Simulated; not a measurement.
# HC4: the cost of one run

Method: DFT PBE+D3(BJ), scalar-relativistic, plane waves, PAW.

14 further runs of the same task are left out: 14 set aside as unsound or not needed.

## 1. Starting point

The structure is monoclinic, space group Cm (No. 8). Conventional cell: a = 8.542 Å, b = 4.931 Å, c = 18.000 Å, α = 90.00°, β = 90.00°, γ = 90.00°. C (site symmetry m) is surrounded by 2 H at 1.18 Å. C (site symmetry 1) has 3 C at 1.42 Å as nearest neighbours. Around C (site symmetry m) lie 3 C at 1.42 Å. C (site symmetry m) is surrounded by 3 C at 1.42 Å and 1 H at 1.46 Å. H (site symmetry m) is surrounded by 1 H at 0.92 Å.

As a file:

```cif
data_structure
_symmetry_space_group_name_H-M 'P 1'
_symmetry_Int_Tables_number 1
_cell_length_a 4.9314
_cell_length_b 4.9314
_cell_length_c 18.0000
_cell_angle_alpha 90.000
_cell_angle_beta 90.000
_cell_angle_gamma 120.000
_cell_volume 379.10
loop_
_atom_site_label
_atom_site_type_symbol
_atom_site_fract_x
_atom_site_fract_y
_atom_site_fract_z
_atom_site_occupancy
C1 C 0.16667 0.33333 0.22222 1
C2 C 0.16667 0.83333 0.22222 1
C3 C 0.66667 0.33333 0.22222 1
C4 C 0.66667 0.83333 0.22222 1
C5 C 0.33333 0.16667 0.22222 1
C6 C 0.33333 0.66667 0.22222 1
C7 C 0.83333 0.16667 0.22222 1
C8 C 0.83333 0.66667 0.22222 1
H1 H 0.11287 0.38713 0.28278 1
H2 H 0.22046 0.27954 0.28278 1
```

This is the geometry of the first run shown, built on a cell relaxed beforehand with the same method.

## 2. What is varied

Atoms count from 1 in the order of the input.

H2 lies flat over one site of a rigid substrate while its bond length and height are varied.

The axes are (1) distance H9-H10: 8 values from 0.650 to 2.650 Å; (2) height of the H2 axis above the plane of C1: 9 values from 0.45 to 3.60 Å.

Nothing else is relaxed. Points are written as (first, second).

## 3. The run at (0.919 Å, 1.09 Å)

A dipole layer in the vacuum cancels the field that periodic copies would set up if the slab's two faces differ.

input.yaml

```yaml
crystal:
  lattice:
    - [4.9314379192, 0.0, 0.0]
    - [-2.4657189596, 4.2707505152, 0.0]
    - [0.0, 0.0, 18.0]
  atoms:
    - { symbol: C, position: [0.1666666667, 0.3333333333, 0.2222222222] }
    - { symbol: C, position: [0.1666666667, 0.8333333333, 0.2222222222] }
    - { symbol: C, position: [0.6666666667, 0.3333333333, 0.2222222222] }
    - { symbol: C, position: [0.6666666667, 0.8333333333, 0.2222222222] }
    - { symbol: C, position: [0.3333333333, 0.1666666667, 0.2222222222] }
    - { symbol: C, position: [0.3333333333, 0.6666666667, 0.2222222222] }
    - { symbol: C, position: [0.8333333333, 0.1666666667, 0.2222222222] }
    - { symbol: C, position: [0.8333333333, 0.6666666667, 0.2222222222] }
    - { symbol: H, position: [0.1128705015, 0.3871294985, 0.2827777778] }
    - { symbol: H, position: [0.2204628318, 0.2795371682, 0.2827777778] }
basis:
  ecutwfc: 420
kpoints:
  mp_grid: { grid: [6, 6, 1] }
hamiltonian:
  xc: pbe
  dispersion: d3bj
scf:
  occupations: { method: gaussian, width: 0.1 }
output:
  forces: true
  eigenvalues: true
efield:
  axis: 3
  dipole_correction: true
  ramp_width: 0.04
```

Run with:

```sh
> dft run input.yaml --threads 1 --pin off --max-ram 3072MiB --backend cpu --events-out ev --progress --plain --runs-dir out
```

**Question.** How long does this run take on 1 thread of Arm Neoverse N1, shared host, and how much memory does it need?

About 17 s, with a peak of 0.46 GiB.
